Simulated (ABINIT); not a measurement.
The system is NdN.

```
Nd N
1.0
     3.38628    0.00000    0.00000
    -1.69314    2.93260    0.00000
     0.00000    0.00000    3.30484
Nd N
1 1
Cartesian
  0.0000 0.0000 0.0000
  1.6931 0.9775 1.6524
```

The cell comes from a database or a generator and needn't be the stable form of this composition.

Base run:

```yaml
Program: ABINIT 10.8.3 (patched build)
Functional: PBE
Potentials_or_basis: JTH PAW PBE v2.0
Cutoff: 707 eV
k_mesh: 6 × 6 × 6
Occupations: gaussian, width 0.05 eV
Spin: collinear spin
Starting_moments: "[3.0, 0.0] μB"
Fixed_moment: 3 μB
Hubbard_terms: Nd f U = 4 eV
```

Its results: pressure 1.8 GPa; site moments Nd +3.01; N -0.06 μB.

**Question.** The run is repeated on the same cell with these changes: spin from collinear spin to collinear spin, ferromagnetic start; fixed moment from 3 μB to 2 μB. What comes out?

**Answer.** Pressure -2.0 GPa; site moments Nd +2.56; N -0.18 μB.

Caveats: the magnetic or orbital state may not be the lowest; the total moment is fixed, so each spin has its own Fermi level.

Of two timed runs behind this (PBE+U single point; inputs of 2 atoms), the shorter took 94 s of wall time and the longer 1.8 min, on one thread of Intel Xeon 6975P-C (Granite Rapids). Launch command: `abinit run.abi > log 2>&1`. The hosts were shared with other jobs, which can slow a run.
